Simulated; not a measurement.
Computed with an electronic-structure code, DFT PBE, scalar-relativistic, plane waves, PAW. Several structures of Mg₂Ti₃O₃ were relaxed, and the powder pattern of one of them was computed from 10° to 70° in 2θ (λ = 1.5406 Å; lines under 1 % are left out).

Cu Kα1 powder pattern (kinematic, no thermal factors).
| 2θ (°) | relative intensity |
| --- | --- |
| 11.39 | 70 |
| 21.16 | 18 |
| 22.90 | 38 |
| 24.09 | 7 |
| 28.65 | 16 |
| 30.92 | 36 |
| 31.37 | 100 |
| 31.48 | 39 |
| 33.58 | 78 |
| 34.64 | 9 |
| 36.99 | 13 |
| 40.95 | 46 |
| 43.08 | 52 |
| 45.55 | 1 |
| 46.77 | 9 |
| 49.34 | 2 |
| 50.34 | 2 |
| 51.87 | 9 |
| 52.49 | 34 |
| 55.99 | 16 |
| 56.42 | 23 |
| 59.31 | 23 |
| 59.32 | 13 |
| 59.50 | 2 |
| 62.55 | 12 |
| 63.88 | 2 |
| 64.44 | 2 |
| 65.47 | 4 |
| 65.72 | 11 |
| 67.35 | 7 |
| 68.13 | 7 |
| 68.71 | 4 |
| 68.88 | 12 |
| 69.92 | 12 |

Problem. Which structure gives it?
A. Space group P4/mmm (No. 123), tetragonal, a = 3.240 Å, c = 9.456 Å. Mg on its first site has 2 O at 1.97 Å, 4 O at 2.29 Å and 8 Ti at 3.18 Å; Ti on a site of symmetry 4mm has 5 O at 2.21–2.30 Å, 1 Mg at 2.52 Å and 4 Mg at 3.18 Å; around O on a site of symmetry 4mm lie 1 Mg at 1.97 Å and 4 Ti at 2.30 Å; 3 more sites not described.
B. Space group P-6m2 (No. 187), hexagonal, a = 6.536 Å, c = 2.778 Å. Mg on its first site is surrounded by 6 Ti at 2.71 Å, 2 Mg at 2.78 Å and 6 O at 3.27 Å; Ti is surrounded by 4 O at 2.22 Å, 2 Ti at 2.51 Å, 2 Mg at 2.71 Å, 2 Ti at 2.78 Å and 2 Mg at 3.30 Å; O is surrounded by 4 Ti at 2.22 Å, 2 Mg at 2.33 Å, 2 O at 2.78 Å, 4 O at 3.23–3.31 Å and 2 Mg at 3.27 Å; 1 more site not described.
C. Space group Cmmm (No. 65), orthorhombic, a = 5.679 Å, b = 6.226 Å, c = 7.762 Å. Mg is surrounded by 2 O at 2.11 Å, 2 Mg at 2.84 Å, 2 Mg at 3.11 Å and 4 Ti at 3.26 Å; around Ti on a site of symmetry mmm lie 2 O at 1.86 Å; O on a site of symmetry m2m is surrounded by 3 Ti at 1.86–1.87 Å; 2 more sites not described.

Solution. C. Its strongest line, at 2θ = 31.37°, has d = λ/(2 sin θ) = 2.849 Å and is the (1 1 2) reflection of the conventional Cmmm cell with a = 5.679 Å, b = 6.226 Å, c = 7.762 Å. The others have their strongest lines at 39.3° (A); 45.7° (B).

The cells needn't be stable.
